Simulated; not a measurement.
# Structures of BaSr2: which is lowest?

Plane-wave DFT with scalar-relativistic PAW potentials, cutoff 420 eV, Γ-centred meshes chosen by cell and gap, Gaussian smearing with energies taken to zero width. Every cell was relaxed (cell and atoms) in a run of its own, within the symmetry of its start. Functional: PBE.

Relaxed structures (starts from databases or built by putting these elements on another compound's sites):
A. P6/mmm, 3 atoms in the computed cell, a = 6.963 Å, c = 4.175 Å; sites (symmetry × multiplicity) Ba 6/mmm × 1, Sr -6m2 × 2; start: built
B. I4/mmm, 3 atoms in the computed cell, a = 4.825 Å, c = 14.752 Å; sites (symmetry × multiplicity) Ba 4/mmm × 2, Sr 4mm × 4; start: built

Rank them by energy. Could pressure change the order?

| structure | group | E − E(lowest) (meV/atom) | V (Å³/atom) | gap on mesh (eV) |
| --- | --- | --- | --- | --- |
| B | I4/mmm | 0.0 | 57.24 | 0.00 |
| A | P6/mmm | 40 | 58.42 | 0.00 |

B is lowest, 40 meV/atom under A. The lowest is also the densest of these, so pressure wouldn't bring one of the others in at first order. Other structures may lie lower than all of these, and vibrations aren't counted.

Spin-orbit coupling is left out, which matters for the bands of heavy elements.

Cost: of two timed runs behind this (PBE cell relaxation; inputs of 3 atoms), the shorter took 77 s of wall time and the longer 2.3 min, on one thread of Arm Neoverse V1 or Intel Xeon Platinum 8488C (Sapphire Rapids). The hosts were shared with other jobs. The program was a development build.
